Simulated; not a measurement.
## Structure search for Mg₂Cd₃S₂

Computed with DFT PBE, scalar-relativistic, plane waves, PAW. All cells share a 420 eV cutoff and Γ-centred k meshes spaced at most about 0.3 Å⁻¹ (about 0.25 or finer for metals, 2π included). No spin polarisation.

Formation energies are uncorrected and refer to the elements' standard structures at the same level.

All energies are static (0 K, no zero-point motion). The comparison covers the computed candidates alone. The k mesh leaves some 4 meV/atom of noise in the energy of each metallic cell. The reference form of S is held partly by dispersion forces, which this level lacks.

Invented guesses were relaxed alike, and ends that match in structure were merged. ΔE counts from the first row. Coordination counts Cd or Mg atoms around S (for each partner element, those within 1.25 times its shortest distance or 1.15 times the sum of covalent radii, where it is the nearest in units of that sum or under 1.3; a plus sign parts groups by distance over the sum of covalent radii). The ends were matched against large subsets of the Crystallography Open Database and the Materials Project, so a missing match doesn't prove that a structure is unreported.

```csv
#,reached from,type and space group,atoms,Å³/atom,coordination,ΔE (meV/atom),gap on mesh (eV),in databases
1,a cell proposed by chemical analogy,I4/mmm (No. 139),7,25.3,S 5,0,0.00,no match
2,a cell proposed by chemical analogy,P3m1 (No. 156),7,21.7,S 6,16,0.00,no match
3,a cell proposed by chemical analogy,P-3m1 (No. 164),7,27.3,S 4+1,39,0.00,no match
4,random cell,R-3m (No. 166),7,26.3,S 4,45,0.00,no match
```

The lowest: Space group I4/mmm (No. 139), tetragonal, a = 3.551 Å, c = 28.057 Å. Around Mg lie 5 S at 2.53–2.59 Å and 8 Mg at 3.41–3.55 Å; Cd on a site of symmetry 4mm is surrounded by 4 Cd at 3.15 Å, 4 Cd at 3.55 Å, 1 S at 3.68 Å and 1 Cd at 3.80 Å; around Cd on a site of symmetry 4/mmm lie 8 Cd at 3.15 Å and 4 Cd at 3.55 Å; S is surrounded by 5 Mg at 2.53–2.59 Å, 4 S at 3.55 Å and 1 Cd at 3.68 Å. Its energy over the elements is −0.63 eV/atom. It lies below the elements, which doesn't yet make it stable against other compounds or structures. An observed structure of this formula, if there is one, may be missing.

Space group I4/mmm (No. 139). a = 3.551 Å, b = 3.551 Å, c = 28.057 Å, α = 90.00°, β = 90.00°, γ = 90.00°
```
atom  site  symmetry       x       y       z
  Mg    4e       4mm  0.0000  0.0000  0.2090
  Cd    4e       4mm  0.5000  0.5000  0.0677
  Cd    2a     4/mmm  0.0000  0.0000  0.0000
   S    4e       4mm  0.5000  0.5000  0.1987
```

The second: Space group P3m1 (No. 156), trigonal, a = 3.649 Å, c = 13.153 Å. Around Mg on its first site lie 6 S at 2.53–2.68 Å, 1 Cd at 3.26 Å and 9 Mg at 3.65–3.71 Å; Mg on its second site is surrounded by 3 S at 2.53 Å, 3 Cd at 3.14 Å and 9 Mg at 3.65–3.71 Å; Cd on its first site has 3 S at 2.81 Å, 3 Cd at 3.06 Å, 1 Mg at 3.26 Å and 6 Cd at 3.65 Å; S on its first site has 6 Mg at 2.53–2.68 Å; 3 more sites not described. Counting Cd or Mg atoms around S, the first has S 5 and the second has S 6. Cells relaxed within their symmetry can be saddle points.

```cif
data_structure
_symmetry_space_group_name_H-M 'P3m1'
_symmetry_Int_Tables_number 156
_cell_length_a 3.6490
_cell_length_b 3.6490
_cell_length_c 13.1527
_cell_angle_alpha 90.000
_cell_angle_beta 90.000
_cell_angle_gamma 120.000
_cell_volume 151.67
loop_
_atom_site_label
_atom_site_type_symbol
_atom_site_symmetry_multiplicity
_atom_site_Wyckoff_symbol
_atom_site_fract_x
_atom_site_fract_y
_atom_site_fract_z
_atom_site_occupancy
Mg1 Mg 1 b 0.33333 0.66667 0.11131 1
Mg2 Mg 1 a 0.00000 0.00000 0.34373 1
Cd1 Cd 1 b 0.33333 0.66667 0.86318 1
Cd2 Cd 1 b 0.33333 0.66667 0.52090 1
Cd3 Cd 1 c 0.66667 0.33333 0.69412 1
S1 S 1 c 0.66667 0.33333 0.23665 1
S2 S 1 a 0.00000 0.00000 0.00411 1
```

Some candidate types were left out of the draw beforehand, so a known form may be missing.
